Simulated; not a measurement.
Method: DFT PBE, scalar-relativistic, plane waves, PAW. All cells share a 420 eV cutoff and Γ-centred k meshes spaced at most about 0.3 Å⁻¹ (about 0.25 or finer for metals, 2π included). Spin is collinear in cells that carry moments; the others ran without spin or lost their moments.

All energies are static (0 K, no zero-point motion).

Two forms of ScH3Br2 were relaxed alike.

1. (no moments)

```
CELL_PARAMETERS angstrom
3.47929 0.00000 0.00000
-1.73964 3.01315 0.00000
0.00000 0.00000 7.58831
ATOMIC_POSITIONS crystal
Sc 0.00000 0.00000 0.00000
H 0.33333 0.66667 0.04303
H 0.66667 0.33333 0.95697
H 0.00000 0.00000 0.50000
Br 0.33333 0.66667 0.68902
Br 0.66667 0.33333 0.31098
```

2. (parallel moments up to 0.9 μB)

```
CELL_PARAMETERS angstrom
4.00094 0.00000 0.00000
0.00000 4.00094 0.00000
0.00000 0.00000 9.75632
ATOMIC_POSITIONS crystal
Sc 0.00000 0.00000 0.00000
H 0.50000 0.50000 0.03997
H 0.50000 0.50000 0.96003
H 0.50000 0.50000 0.50000
Br 0.00000 0.00000 0.25005
Br 0.00000 0.00000 0.74995
```

**Question.** Which would you expect to be lower, and how large is the difference?

**Answer.** Cell 1 is lower, by 180 meV/atom. Cell 1 has space group P-3m1 (No. 164), 13.3 Å³/atom and no gap on its mesh; cell 2 has space group P4/mmm (No. 123), 26.0 Å³/atom and no gap. Counting Br or H atoms around Sc (for each partner element, those within 1.25 times its shortest distance or 1.15 times the sum of covalent radii, where it is the nearest in units of that sum or under 1.3), cell 1 has Sc 12 and cell 2 has Sc 2. Cell 2 holds H–H pairs as short as in free H₂ molecules (shortest 0.78 Å); in cell 1 the shortest H–H distance is 2.11 Å. Their magnetic states differ too. Both come from invented guesses.

Weakly bound directions are ill-defined at this level, which has no dispersion term (P4/mmm), and this can change margins and order among such cells. H stands nearly free of neighbours here, and without spin polarisation the energy of such atoms comes out too high. With hydrogen, zero-point motion can shift such differences by 10 meV/atom or more. The magnetic state reached may not be the lowest. Cells relaxed within their symmetry can be saddle points. Some structure types and database cells were kept out of the candidates from the start, so a known form may be missing.
